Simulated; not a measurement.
**Property card for Hf₃ZrSe₈**

Level of theory: DFT PBE, scalar-relativistic, plane waves, PAW.

Cutoff 420 eV; k points 12×12×2 on the computed 12-atom cell (Γ-centred); Gaussian smearing, width 0.02 eV; no spin polarisation.

The structure is relaxed at this level of theory with its symmetry kept, and needn't be the ground state of this composition.

```cif
data_structure
_symmetry_space_group_name_H-M 'P 1'
_symmetry_Int_Tables_number 1
_cell_length_a 3.7793
_cell_length_b 3.7793
_cell_length_c 28.0165
_cell_angle_alpha 90.000
_cell_angle_beta 90.000
_cell_angle_gamma 120.000
_cell_volume 346.55
loop_
_atom_site_label
_atom_site_type_symbol
_atom_site_fract_x
_atom_site_fract_y
_atom_site_fract_z
_atom_site_occupancy
Zr1 Zr 0.00000 0.00000 0.50000 1
Hf1 Hf 0.00000 0.00000 0.00000 1
Hf2 Hf 0.00000 0.00000 0.25076 1
Hf3 Hf 0.00000 0.00000 0.74924 1
Se1 Se 0.33333 0.66667 0.05615 1
Se2 Se 0.33333 0.66667 0.30691 1
Se3 Se 0.33333 0.66667 0.55682 1
Se4 Se 0.33333 0.66667 0.80539 1
Se5 Se 0.66667 0.33333 0.19461 1
Se6 Se 0.66667 0.33333 0.44317 1
Se7 Se 0.66667 0.33333 0.69309 1
Se8 Se 0.66667 0.33333 0.94385 1
```

| Quantity | Value |
| --- | --- |
| Space group | P-3m1 (No. 164) |
| Volume per atom | 28.88 Å³ |
| Formation energy from the elements' standard states (uncorrected) | -1.346 eV/atom |
| Kohn–Sham band gap | 0.43 eV, indirect from Γ to M |
| Orbital (Löwdin) character of the top 1 eV of the valence band | Se 4p 89 % |
| Orbital (Löwdin) character of the lowest 1 eV of the conduction band | Hf 5d 49 %, Zr 4d 27 %, Se 4p 18 % |
| Electron masses at the edge by direction of the standard setting (m_e; one valley, along these axes only; no spin-orbit coupling) | x: 0.20; y: 1.8; z: 19 |
| Hole masses at the edge by direction of the standard setting (m_e; one valley, along these axes only; no spin-orbit coupling) | x: 0.30, 0.13, 0.35, 0.15; y: 0.30, 0.13, 0.37, 0.13; z: 21, 21, -2.9, -2.9 |

Spin-orbit coupling is left out, which matters for the bands of heavy elements. The cell holds layers, chains or molecules and no dispersion correction was added, so their binding is poorly described.

The cell was found from a structure generator's guess, not taken from experiment. Kohn–Sham gaps at this level usually fall short of measured ones. Löwdin shares on free-atom orbitals overweight diffuse shells in the empty bands.

Wall-clock times with 12 atoms in the input, where recorded: PBE cell relaxation, 22 s; PBE single point, 49 s. They ran on 4 threads of AMD EPYC 9R45 (Zen 5). Launch command: `dft run input.yaml --threads 4 --pin off --max-ram 8192MiB --backend cpu --events-out ev --progress --plain --runs-dir out`. Each time covers all that its run computed. The hosts were shared, and the program was a development build.
